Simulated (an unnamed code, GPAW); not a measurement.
## Screening of a field by H-GaAs-Cl chair under Sb2Se3 quintuple layer, AA'

How does H-GaAs-Cl chair under Sb2Se3 quintuple layer, AA' screen a perpendicular field?

Main program and level: GPAW 26.7.0 and the unnamed code; unnamed-code plane waves; layer without images along its normal, relaxation of atoms and in-plane cell, with D3(BJ) dispersion; PAW set soft_1, in the first sound run; inputs show where later runs differ.

## (1) Set-up

The cell holds 9 atoms: 1 Cl, 1 As, 1 Ga, 1 H, 3 Se and 2 Sb. Cell: a = 4.023 Å, b = 4.023 Å, c = 30.443 Å, α = 90.0°, β = 90.0°, γ = 120.0°. Regions: layer 1: H-GaAs-Cl chair, 4 atoms (1 Cl, 1 As, 1 Ga and 1 H); layer 2: Sb2Se3 quintuple layer, 5 atoms (3 Se and 2 Sb). Vacuum lies along c.

## (2) Relaxation

The atoms are relaxed first, since the surface dipole, and with it the work function, follows the positions of the outer layers.

Input file input.yaml:

```yaml
crystal:
  lattice:
    - [4.02325, 0.0, 0.0]
    - [-2.011625, 3.4842367058, 0.0]
    - [0.0, 0.0, 30.4433333337]
  atoms:
    - { symbol: Cl, position: [0.6666666667, 0.3333333333, 0.2627833133] }
    - { symbol: As, position: [0.6666666667, 0.3333333333, 0.3353772036] }
    - { symbol: Ga, position: [0.3333333333, 0.6666666667, 0.361765028] }
    - { symbol: H, position: [0.3333333333, 0.6666666667, 0.4120223365] }
    - { symbol: Se, position: [0.0, 0.0, 0.5007117048] }
    - { symbol: Sb, position: [0.6666666667, 0.3333333333, 0.5549107632] }
    - { symbol: Se, position: [0.3333333333, 0.6666666667, 0.6189641958] }
    - { symbol: Sb, position: [0.0, 0.0, 0.6830176284] }
    - { symbol: Se, position: [0.6666666667, 0.3333333333, 0.7372166867] }
  periodic: [true, true, false]
kpoints:
  mp_grid: { grid: [9, 9, 1] }
hamiltonian:
  xc: pbe
  dispersion: d3bj
  pseudopotentials: { kind: paw, paw: { folder: soft_1 } }
scf:
  occupations: { method: fermi_dirac, width: 0.05 }
relax:
  f_tol: 0.01
  max_steps: 90
  cell: {}
```

Command:

```sh
> dft run input.yaml --threads 4 --pin off --max-ram 8192MiB --backend cpu --events-out ev --progress --plain --runs-dir out
```

Numbers of over 12 decimals in the logs are rounded to 6 here.

What it wrote:

```text
Warning: crystal.periodic: the lattice vector that does not repeat stood 0.000° off the slab's normal, 30.443 Å along it as the deck builds it. The run solves the slab on a vector along the normal, 52.687 Å long, with every atom where it was (on the deck's vector they left 16.00 Å outside them, and the widest stretch free of ions among them is 2.70 Å). A fractional position that the run reports is one of the run's ce [...]
crystal.periodic: the lattice vector that does not repeat stood 0.000° off the slab's normal, 30.443 Å along it as the deck builds it. The run solves the slab on a vector along the normal, 52.687 Å long, with every atom where it was (on the deck's vector they left 16.00 Å outside them, and the widest stretch free of ions among them is 2.70 Å). A fractional position that the run reports is one of the run's cell, which [...]
Engine: dft, aarch64-unknown-linux-gnu
Pseudopotentials: kind: paw
Pseudopotential: Cl, paw, valence charge 7, recommended cutoff 420 eV (normal), soft_1/Cl.paw
Pseudopotential: As, paw, valence charge 15, recommended cutoff 420 eV (normal), soft_1/As.paw
Pseudopotential: Ga, paw, valence charge 13, recommended cutoff 420 eV (normal), soft_1/Ga.paw
Pseudopotential: H, paw, valence charge 1, recommended cutoff 420 eV (normal), soft_1/H.paw
Pseudopotential: Se, paw, valence charge 16, recommended cutoff 420 eV (normal), soft_1/Se.paw
Pseudopotential: Sb, paw, valence charge 15, recommended cutoff 420 eV (normal), soft_1/Sb.paw
Functional definition: PBE
  parameter kappa = 0.804
  parameter beta = 0.066725
  exchange = pbe_x(kappa = kappa, mu = beta*pi^2/3)
  correlation = pbe_c(beta = beta)
Crystal: 9 atoms, lattice volume = 738.559 Å³
Basis set: ecut = 420 eV, 14505 PW (Γ), exchange–correlation on 54×54×720 points (8 copies of the dense FFT grid, shifted against one another)
Bands: 69, of which v1, the nominal top of the filled ones, is band 57 counted from 1 (56 counted from 0)
Symmetry: 6 space group operations
Space group: P3m1 (ITA 156), of the structure as read, at distance tolerance 9.0e-5 Å
k-points: 12 of 81 (time reversal used)
Non-local potential: Cl, projectors of the file, l = 0: 2, l = 1: 2, l = 2: 1
Non-local potential: As, projectors of the file, l = 0: 2, l = 1: 2, l = 2: 3, l = 3: 1
Non-local potential: Ga, projectors of the file, l = 0: 2, l = 1: 2, l = 2: 3, l = 3: 1
Non-local potential: H, projectors of the file, l = 0: 2, l = 1: 1
Non-local potential: Se, projectors of the file, l = 0: 2, l = 1: 2, l = 2: 3, l = 3: 1
Non-local potential: Sb, projectors of the file, l = 0: 2, l = 1: 2, l = 2: 2, l = 3: 1
PAW form: soft (Blöchl's): semilocal exchange-correlation on the pseudo side does not see the compensation charge
PAW one-centre angular grid: Cl, 110 points (default); XC on 64 Gauss nodes
PAW one-centre angular grid: As, 590 points (default); XC on 64 Gauss nodes
PAW one-centre angular grid: Ga, 590 points (default); XC on 64 Gauss nodes
PAW one-centre angular grid: H, 110 points (default); XC on 64 Gauss nodes
PAW one-centre angular grid: Se, 590 points (default); XC on 64 Gauss nodes
PAW one-centre angular grid: Sb, 590 points (default); XC on 64 Gauss nodes
Initial wavefunctions: pseudopotential atomic-orbital guess
Functional: x = pbe(κ = 0.804, μ = 0.219515), c = pbe(β = 0.066725)
SCF iter   1: F=—  HF=-39116.312232 eV  |F-HF|=—  |Δ(HF+E_count)|=         —  Δρ=2.04e-2  dr2=4.69e0  ethr=3.10e-3  ⟨swp⟩=12.8  Hψ=4449  notcnv=0  defer=5
preconditioner: auto → Resta (q_TF=auto, 1.998 Å⁻¹)  ε∞=1.8  [insulator: Δε(μ)=0.933 eV  Ē_g=11.013 eV  σ=0.050 eV  W_gap=1.00  n_scr=122 (ndim 8)  ℏωp=10.0 eV  f_vac=0.667  D(μ)=0.00/eV (n_scr^D=0)  ε∞_Penn≈1.8  vacuum switching on, ρ_ref=8.8e-3 e/Å³]
SCF iter   2: F=—  HF=-39115.615921 eV  |F-HF|=—  |Δ(HF+E_count)|=   6.96e-1  Δρ=1.07e-2  dr2=4.03e0  ethr=3.10e-3  ⟨swp⟩=4.0  Hψ=1478  notcnv=0  defer=42
SCF iter   3: F=—  HF=-39115.672179 eV  |F-HF|=—  |Δ(HF+E_count)|=   5.63e-2  Δρ=9.15e-3  dr2=5.72e0  ethr=3.10e-3  ⟨swp⟩=4.4  Hψ=1417  notcnv=0  defer=40
SCF iter   4: F=—  HF=-39115.471070 eV  |F-HF|=—  |Δ(HF+E_count)|=   2.01e-1  Δρ=5.93e-3  dr2=5.95e0  ethr=3.10e-3  ⟨swp⟩=4.0  Hψ=1305  notcnv=0  defer=41
SCF iter   5: F=—  HF=-39115.218878 eV  |F-HF|=—  |Δ(HF+E_count)|=   2.52e-1  Δρ=2.97e-3  dr2=5.23e-2  ethr=3.10e-3  ⟨swp⟩=3.1  Hψ=1270  notcnv=0  defer=37
SCF iter   6: F=—  HF=-39115.213513 eV  |F-HF|=—  |Δ(HF+E_count)|=   5.36e-3  Δρ=1.25e-3  dr2=9.27e-3  ethr=4.58e-5  ⟨swp⟩=3.1  Hψ=1334  notcnv=0  defer=39
SCF iter   7: F=—  HF=-39115.215377 eV  |F-HF|=—  |Δ(HF+E_count)|=   1.86e-3  Δρ=4.52e-4  dr2=1.63e-3  ethr=8.13e-6  ⟨swp⟩=2.5  Hψ=1039  notcnv=0  defer=39
SCF iter   8: F=—  HF=-39115.215848 eV  |F-HF|=—  |Δ(HF+E_count)|=   4.71e-4  Δρ=1.42e-4  dr2=2.37e-4  ethr=1.43e-6  ⟨swp⟩=2.8  Hψ=1152  notcnv=0  defer=39
SCF iter   9: F=—  HF=-39115.215936 eV  |F-HF|=—  |Δ(HF+E_count)|=   8.81e-5  Δρ=5.67e-5  dr2=4.06e-5  ethr=2.08e-7  ⟨swp⟩=2.8  Hψ=1182  notcnv=0  defer=39
SCF iter  10: F=—  HF=-39115.215954 eV  |F-HF|=—  |Δ(HF+E_count)|=   1.82e-5  Δρ=2.60e-5  dr2=1.87e-5  ethr=3.56e-8  ⟨swp⟩=2.9  Hψ=1235  notcnv=0  defer=39
SCF iter  11: F=—  HF=-39115.215954 eV  |F-HF|=—  |Δ(HF+E_count)|=   3.14e-7  Δρ=1.23e-5  dr2=1.22e-6  ethr=1.64e-8  ⟨swp⟩=2.8  Hψ=1065  notcnv=0  defer=39
SCF iter  12: F=—  HF=-39115.215955 eV  |F-HF|=—  |Δ(HF+E_count)|=   1.09e-6  Δρ=4.50e-6  dr2=4.32e-7  ethr=1.07e-9  ⟨swp⟩=3.0  Hψ=1375  notcnv=0  defer=39
SCF iter  13: F=—  HF=-39115.215955 eV  |F-HF|=—  |Δ(HF+E_count)|=   3.14e-7  Δρ=4.29e-6  dr2=4.43e-6  ethr=3.79e-10  ⟨swp⟩=2.4  Hψ=1076  notcnv=0  defer=39  recentre
SCF iter  14: F=-39115.215955 eV  HF=-39115.215955 eV  |F-HF|=1.30e-8  |Δ(HF+E_count)|=   1.77e-7  Δρ=1.38e-6  dr2=3.49e-8  ethr=8.77e-11  ⟨swp⟩=4.9  Hψ=3417  notcnv=0
SCF 1 converged in 14 iterations: F = -39115.215955 eV  dr2 = 3.49e-8
  greatest PAW one-centre occupation: 1.000 electrons in one spin orbital (limit 2), on the Se atom at site 4 (counted from 0), in its partial waves of l = 2
relax step   1: F+E_penalty+E_count = -39115.21595507 eV  Δ(F+E_penalty+E_count) = +0.000e0 eV  max|allowed force component| = 6.697e-1 eV/Å  Δτ_max = 0.0000 Å  P = -2.015 N/m  Ω = 738.559 Å³  fix = [c, alpha, beta]  reactions: c -0.000 N/m  (14 SCF iters, dr2 threshold 1.00e-7 eV, accepted)
Crystal: 9 atoms, lattice volume = 734.794 Å³
Basis set: ecut = 420 eV, 14493 PW (Γ), exchange–correlation on 54×54×720 points (8 copies of the dense FFT grid, shifted against one another)
Initial density: handed on by an earlier stage of this run
[...]
SCF iter   9: F=—  HF=-39115.348131 eV  |F-HF|=—  |Δ(HF+E_count)|=   5.71e-6  Δρ=1.10e-5  dr2=9.32e-7  ethr=1.82e-8  ⟨swp⟩=3.0  Hψ=1240  notcnv=0  defer=54
SCF iter  10: F=-39115.348132 eV  HF=-39115.348132 eV  |F-HF|=1.80e-7  |Δ(HF+E_count)|=   6.96e-7  Δρ=5.07e-6  dr2=1.54e-7  ethr=7.89e-10  ⟨swp⟩=6.2  Hψ=3345  notcnv=0
SCF 3 converged in 10 iterations: F = -39115.348132 eV  dr2 = 1.54e-7
relax step   3: F+E_penalty+E_count = -39115.34813211 eV  Δ(F+E_penalty+E_count) = -5.973e-2 eV  max|allowed force component| = 7.889e-2 eV/Å  Δτ_max = 0.1950 Å  P = -0.030 N/m  Ω = 737.404 Å³  energy of the carried Pulay correction = +4.896e-5 eV  fix = [c, alpha, beta]  reactions: c -0.000 N/m  (10 SCF iters, dr2 threshold 9.00e-7 eV, accepted)
[...]
relax step   4: F+E_penalty+E_count = -39115.37266914 eV  Δ(F+E_penalty+E_count) = -2.454e-2 eV  max|allowed force component| = 8.440e-2 eV/Å  Δτ_max = 0.1951 Å  P = +0.001 N/m  Ω = 737.327 Å³  energy of the carried Pulay correction = +5.221e-5 eV  fix = [c, alpha, beta]  reactions: c +0.000 N/m  (10 SCF iters, dr2 threshold 3.89e-7 eV, accepted)
[...]
relax step   5: F+E_penalty+E_count = -39115.38093016 eV  Δ(F+E_penalty+E_count) = -8.261e-3 eV  max|allowed force component| = 6.306e-2 eV/Å  Δτ_max = 0.1950 Å  P = +0.092 N/m  Ω = 740.632 Å³  energy of the carried Pulay correction = -8.764e-5 eV  fix = [c, alpha, beta]  reactions: c +0.000 N/m  (10 SCF iters, dr2 threshold 4.45e-7 eV, accepted)
[...]
relax step   6: F+E_penalty+E_count = -39115.38180157 eV  Δ(F+E_penalty+E_count) = -8.714e-4 eV  max|allowed force component| = 1.823e-2 eV/Å  Δτ_max = 0.0368 Å  P = -0.003 N/m  Ω = 741.629 Å³  energy of the carried Pulay correction = -1.297e-4 eV  fix = [c, alpha, beta]  reactions: c -0.000 N/m  (9 SCF iters, dr2 threshold 2.49e-7 eV, accepted)
[...]
relax step   7: F+E_penalty+E_count = -39115.38185385 eV  Δ(F+E_penalty+E_count) = -5.227e-5 eV  max|allowed force component| = 3.646e-3 eV/Å  Δτ_max = 0.0084 Å  P = -0.003 N/m  Ω = 741.709 Å³  energy of the carried Pulay correction = -1.331e-4 eV  fix = [c, alpha, beta]  reactions: c -0.000 N/m  (8 SCF iters, dr2 threshold 2.08e-8 eV, accepted)
Initial wavefunctions: pseudopotential atomic-orbital guess (no wavefunctions were taken with the density)
iter 1 solved again at ethr=3.91e-7 eV; its pass at ethr=3.10e-3 eV (dr2=4.46e-4 eV) is discarded
SCF iter   1: F=—  HF=-39115.376348 eV  |F-HF|=—  |Δ(HF+E_count)|=         —  Δρ=8.64e-5  dr2=1.21e-6  ethr=3.91e-7  ⟨swp⟩=6.2  Hψ=7798  notcnv=0
preconditioner: auto → Resta (q_TF=auto, 1.997 Å⁻¹)  ε∞=1.8  [insulator: Δε(μ)=0.554 eV  Ē_g=10.996 eV  σ=0.050 eV  W_gap=0.99  n_scr=122 (ndim 8)  ℏωp=10.0 eV  f_vac=0.692  D(μ)=0.01/eV (n_scr^D=0)  ε∞_Penn≈1.8  vacuum switching on, ρ_ref=8.8e-3 e/Å³]
SCF iter   2: F=—  HF=-39115.379885 eV  |F-HF|=—  |Δ(HF+E_count)|=   3.54e-3  Δρ=4.33e-5  dr2=3.62e-7  ethr=1.06e-9  ⟨swp⟩=4.6  Hψ=2353  notcnv=0
SCF iter   3: F=—  HF=-39115.381853 eV  |F-HF|=—  |Δ(HF+E_count)|=   1.97e-3  Δρ=7.36e-6  dr2=1.24e-6  ethr=3.17e-10  ⟨swp⟩=3.3  Hψ=1751  notcnv=0  defer=3  recentre
SCF iter   4: F=—  HF=-39115.381953 eV  |F-HF|=—  |Δ(HF+E_count)|=   9.91e-5  Δρ=3.52e-6  dr2=1.38e-6  ethr=3.17e-10  ⟨swp⟩=2.6  Hψ=1239  notcnv=0  defer=3
SCF iter   5: F=—  HF=-39115.381982 eV  |F-HF|=—  |Δ(HF+E_count)|=   2.91e-5  Δρ=1.26e-6  dr2=1.78e-7  ethr=3.17e-10  ⟨swp⟩=2.2  Hψ=916  notcnv=0  defer=3
SCF iter   6: F=—  HF=-39115.381987 eV  |F-HF|=—  |Δ(HF+E_count)|=   5.27e-6  Δρ=5.32e-7  dr2=6.54e-9  ethr=1.56e-10  ⟨swp⟩=1.8  Hψ=915  notcnv=0  defer=3
SCF iter   7: F=—  HF=-39115.381989 eV  |F-HF|=—  |Δ(HF+E_count)|=   2.20e-6  Δρ=1.74e-7  dr2=2.35e-10  ethr=5.74e-12  ⟨swp⟩=3.1  Hψ=1396  notcnv=0  defer=3
SCF iter   8: F=—  HF=-39115.381990 eV  |F-HF|=—  |Δ(HF+E_count)|=   3.89e-7  Δρ=8.64e-8  dr2=9.08e-11  ethr=1.00e-12  ⟨swp⟩=2.2  Hψ=1120  notcnv=0  defer=3
SCF iter   9: F=—  HF=-39115.381990 eV  |F-HF|=—  |Δ(HF+E_count)|=   4.79e-9  Δρ=4.40e-8  dr2=3.51e-11  ethr=1.00e-12  ⟨swp⟩=1.7  Hψ=832  notcnv=0  defer=3
SCF iter  10: F=-39115.381990 eV  HF=-39115.381990 eV  |F-HF|=7.74e-9  |Δ(HF+E_count)|=   2.78e-9  Δρ=1.63e-8  dr2=3.72e-12  ethr=1.00e-12  ⟨swp⟩=9.1  Hψ=4382  notcnv=0
SCF 8 converged in 10 iterations: F = -39115.381990 eV  dr2 = 3.72e-12
relax step   8: F+E_penalty+E_count = -39115.38198952 eV  Δ(F+E_penalty+E_count) = -1.357e-4 eV  max|allowed force component| = 3.640e-3 eV/Å  Δτ_max = 0.0000 Å  P = -0.001 N/m  Ω = 741.709 Å³  fix = [c, alpha, beta]  reactions: c -0.000 N/m  stress off target by 1.39e-3 N/m on what of the cell is left free  SCF on the basis re-selected at this cell (its energy is not comparable with the rows above)  (10 SCF iters)
basis re-selected at this cell: Δ(F+E_penalty+E_count) = -1.357e-4 eV, ΔP = +0.001 N/m vs the last step (what re-selecting the basis moved, of the pressure what is left beyond the Pulay correction that the steps carried, after the strain that the cell walked since its last selection, with what the two solves' SCF thresholds leave and, on support functions, any second-order correction that the steps lacked; it is no m [...]
SCF converged after 10 iterations
Free energy (F): -39115.381990 eV
Harris-Foulkes:  -39115.381990 eV  (|F-HF|=7.74e-9)
Internal energy: -39115.381758 eV  (E = F + TS)
E sigma→0 (E₀):  -39115.381874 eV
Entropy (-TS):   -0.000231 eV (-0.026 meV/atom)
Fermi energy:    -5.412728 eV
--- Per-component energies (eV) ---
  E_band       = -3402.394291
  E_kinetic    = 1027.705363
  E_local      = -712283.607758  (includes V_loc(G=0)·N_el)
  E_nonlocal   = -740.966924
  E_hartree    = 355546.844930
  E_xc         = -703.647512
  E_vxc        = -710.354949  (∫ρ·V_xc dr)
  E_paw        = -20134.557331  (= ΣΔE_a)
  E_vpaw       = -1788.858640  (= ΣTr[D̂ρ^β])
  E_aug_tail   = -0.001867  (compensation charges beyond the density's cutoff)
  E_ewald      = 338175.272036
  E_disp       = -2.422695  (pairwise vdW)
  E_smearing   = -0.000231  (= −TS)
  E_closure    = -0.000000  (closes the sum)
  Σ components = -39115.381990   (vs F -39115.381990, Δ=0.00e0)
--- Forces (eV/Å), atoms counted from 1 ---
  atom   1  Cl     0.00000000    -0.00000000     0.00363949
  atom   2  As    -0.00000000    -0.00000000     0.00243880
  atom   3  Ga    -0.00000000     0.00000000    -0.00323893
  atom   4  H     -0.00000000    -0.00000000    -0.00283475
  atom   5  Se     0.00000000    -0.00000000     0.00090460
  atom   6  Sb    -0.00000000     0.00000000    -0.00222789
  atom   7  Se    -0.00000000     0.00000000     0.00001030
  atom   8  Sb     0.00000000    -0.00000000     0.00334331
  atom   9  Se    -0.00000000     0.00000000    -0.00203590
  max |Σ_I F_I| component: 9.66e-7 eV/Å
--- 2D stress c σ (N/m, compression-positive) ---
       -0.001386      -0.000000      -0.000000
       -0.000000      -0.001386      -0.000000
       -0.000000      -0.000000      -0.000000
  P = ½ c Tr σ = -0.0014 N/m
--- Relaxed structure (7 steps of the walk, 7 accepted, 1 SCFs on fresh bases) ---
  F+E_penalty+E_count = -39115.38198952 eV   max|allowed force component| = 3.640e-3 eV/Å   (the final SCF, on the basis selected at the relaxed cell)
  cell:  # Å, volume = 741.7090 Å³
    - [4.031820, 0, 0]
    - [-2.015910, 3.491658, 0]
    - [0, 0, 52.686667]
  atoms:
    - { symbol: Cl, position: [0.666667, 0.333333, 0.162851] }
    - { symbol: As, position: [0.666667, 0.333333, 0.204287] }
    - { symbol: Ga, position: [0.333333, 0.666667, 0.219218] }
    - { symbol: H, position: [0.333333, 0.666667, 0.248968] }
    - { symbol: Se, position: [-1.173823851665774e-17, 2.0559685648985294e-18, 0.284232] }
    - { symbol: Sb, position: [0.666667, 0.333333, 0.313695] }
    - { symbol: Se, position: [0.333333, 0.666667, 0.349098] }
    - { symbol: Sb, position: [-1.901322331782171e-17, 2.05596856489854e-18, 0.384568] }
    - { symbol: Se, position: [0.666667, 0.333333, 0.414064] }
```

The job ended after 1.9 min (4 threads of Arm Neoverse V2, shared host; peak memory 1.6 GiB).

The steps of the relaxation:

```tsv
step	energy less that of the first step (eV)	largest force component (eV/Å)	volume (Å³)
1	0.0000	0.6697	738.56
2	-0.0724	0.5234	734.79
3	-0.1322	0.0789	737.40
4	-0.1567	0.0844	737.33
5	-0.1650	0.0631	740.63
6	-0.1658	0.0182	741.63
7	-0.1659	0.0036	741.71
8*	-0.1660	0.0036	741.71
```

Relaxation steps marked * repeat the geometry before them on a plane-wave basis chosen anew for their cell, so energy and pressure can jump there.

Forces are held to the 6 operations that the run works with; a distortion that breaks them can't arise in this run.

```tsv
cell as run	before	after	change
a (Å)	4.023	4.032	+0.2 %
b (Å)	4.023	4.032	+0.2 %
```

The atoms that moved most (Å, along periodic axes as changes of fractional coordinates times the final cell, across vacuum about the mean position):

```tsv
atom	dx	dy	dz	length
Se9	0.000	0.000	-0.628	0.628
Cl1	0.000	0.000	0.580	0.580
H4	0.000	0.000	0.574	0.574
As2	0.000	0.000	0.553	0.553
Ga3	0.000	0.000	0.537	0.537
Sb8	0.000	0.000	-0.532	0.532
Se7	0.000	0.000	-0.451	0.451
Sb6	0.000	0.000	-0.366	0.366
```

This step gave:

* free energy: -39115.3820 eV
* gap by band count: 0.5535 eV
* symmetry operations: 6

The relaxation lowered the energy of the cell by 0.166 eV.

(Continued in part 2 of 3.)

[Logs are printed without paths, hosts, clocks, repeated set-up lines and the standing remarks that a program may print on its own settings, such as how far it seeks lower states.]

[Hosts, paths, dates, database ids (printed as entryN), source tags and the programs' standing remarks are cut or masked in the printed files.]
